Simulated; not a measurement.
Stackings of close-packed layers of MoN (capitals for Mo, lower case for the other element), each relaxed to a stress under 0.05 GPa; energies count from the stacking AcBaCb (R-3m).

These are results of DFT PBE, scalar-relativistic, plane waves, PAW, not measurements.

Plane waves to 420 eV, a k mesh through Γ of 15×15×3 on the computed 16-atom cell and Gaussian smearing (0.10 eV); no spin polarisation.

Start (AcBaCbAbCaBcAcBc):

```xyz
16
Lattice="3.2101 0.0000 0.0000 -1.6051 2.7800 0.0000 0.0000 0.0000 18.2094" Properties=species:S:1:pos:R:3 pbc="T T T"
Mo    0.0000    0.0000    0.0000
N     1.6051    0.9267    1.1381
Mo    0.0000    1.8534    2.2762
N     0.0000    0.0000    3.4143
Mo    1.6051    0.9267    4.5523
N     0.0000    1.8534    5.6904
Mo    0.0000    0.0000    6.8285
N     0.0000    1.8534    7.9666
Mo    1.6051    0.9267    9.1047
N     0.0000    0.0000   10.2428
Mo    0.0000    1.8534   11.3809
N     1.6051    0.9267   12.5190
Mo    0.0000    0.0000   13.6570
N     1.6051    0.9267   14.7951
Mo    0.0000    1.8534   15.9332
N     1.6051    0.9267   17.0713
```

Give the relaxed structure and its energy.

The free energy falls by 334 meV/atom. It ends far from its start (an atom moved by over half a bond, or the period changed much).

| Quantity | Value |
| --- | --- |
| excess energy (meV/atom) | -126.9 |
| spacing of like layers (Å) | 2.864 |
| a (Å) | 2.857 |
| gap on the mesh (eV) | 0 |

Relaxed structure:
```yaml
crystal:
  lattice:
    - [2.85735, 0.00000, 0.00000]
    - [-1.42867, 2.47454, 0.00000]
    - [0.00000, 0.00000, 22.90997]
  atoms:
    - { symbol: Mo, position: [0.00000, 0.00000, 0.99747] }
    - { symbol: N, position: [0.66667, 0.33333, 0.05465] }
    - { symbol: Mo, position: [0.33333, 0.66667, 0.12447] }
    - { symbol: N, position: [0.00000, 0.00000, 0.18588] }
    - { symbol: Mo, position: [0.66667, 0.33333, 0.24890] }
    - { symbol: N, position: [0.33333, 0.66667, 0.31656] }
    - { symbol: Mo, position: [0.00000, 0.00000, 0.37500] }
    - { symbol: N, position: [0.33333, 0.66667, 0.43344] }
    - { symbol: Mo, position: [0.66667, 0.33333, 0.50110] }
    - { symbol: N, position: [0.00000, 0.00000, 0.56412] }
    - { symbol: Mo, position: [0.33333, 0.66667, 0.62553] }
    - { symbol: N, position: [0.66667, 0.33333, 0.69535] }
    - { symbol: Mo, position: [0.00000, 0.00000, 0.75253] }
    - { symbol: N, position: [0.66667, 0.33333, 0.81429] }
    - { symbol: Mo, position: [0.33333, 0.66667, 0.87500] }
    - { symbol: N, position: [0.66667, 0.33333, 0.93571] }
```

Small energy differences in metals hang on the k mesh (about 10 mJ/m² or 1 to 2 meV/atom on the mesh of the relaxation).

It took 6 min on 2 threads of Intel(R) Xeon(R) 6975P-C (Granite Rapids), with other jobs on the host, peak memory 0.96 GiB.